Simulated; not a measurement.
This input for YPb3 (AuCu3-type structure) was spoiled on purpose:

```yaml
crystal:
  lattice:
    - [4.8986347444, 0.0, 0.0]
    - [0.0, 4.8986347444, 0.0]
    - [0.0, 0.0, 4.8986347444]
  atoms:
    - { symbol: "Y", position: [0.0, 0.0, 0.0] }
    - { symbol: Pb, position: [0.0, 0.5, 0.5] }
    - { symbol: Pb, position: [0.5, 0.5, 0.0] }
    - { symbol: Pb, position: [0.5, 0.0, 0.5] }
basis:
  ecutwfc: 420
  ecutrho_ratio: 4
kpoints:
  mp_grid: { grid: [8, 8, 8] }
hamiltonian:
  xc: pbe
scf:
  occupations: { method: gaussian, width: 0.05 }
  max_iter: 75
output:
  forces: true
  stresss: true
```

Launched as:
```sh
dft run input.yaml --threads 2 --pin off --max-ram 2662MiB --backend cpu --events-out ev --progress --plain --runs-dir out
```

Problem. What is wrong with it?

Solution. A misspelt key. Against the sound input: output.stress: "stress" → "stresss" (the cap on iterations is only a precaution).

What the program printed:

```
Error: YAML parse error: error: line 23 column 3: unknown field `stresss`, expected one of write_density, write_potential, write_potential_components, volumetric_format, write_bands, fatbands, populations, hubbard, elf, band_densities, bader, dos, optics, efg, charged_corrections, wannier, polarization, topological_invariants, transmission, current_voltage, crpa, pair_interaction, rpa_energy, embedding, core_levels, xc_energy_on_converged_density, boltztrap, local_orbitals, orbitals, eigenstates, states_by_energy, atomic_orbital_hamiltonian, active_space, given_orbital_levels, support_matrices, forces, stress, cutoff_correction, eigenvalues, band_residual_tolerance, publish_guard_bands
  --> <input>:23:3
   |
```

The input was refused before any iteration. Cost: 0.02 s on 2 threads of Arm Neoverse V2, with other jobs on the host, peak memory 0.022 GiB. The run before the change (PBE, 420 eV, 8×8×8 mesh) gave:

| run | P (GPa) | gap on the mesh (eV) | cell moment (μB) | largest force component (eV/Å) |
| --- | --- | --- | --- | --- |
| sound | 0.0 | metal | – | 0.000 |

The start was a prototype's sites filled with these elements; the Crystallography Open Database holds the compound in this structure.
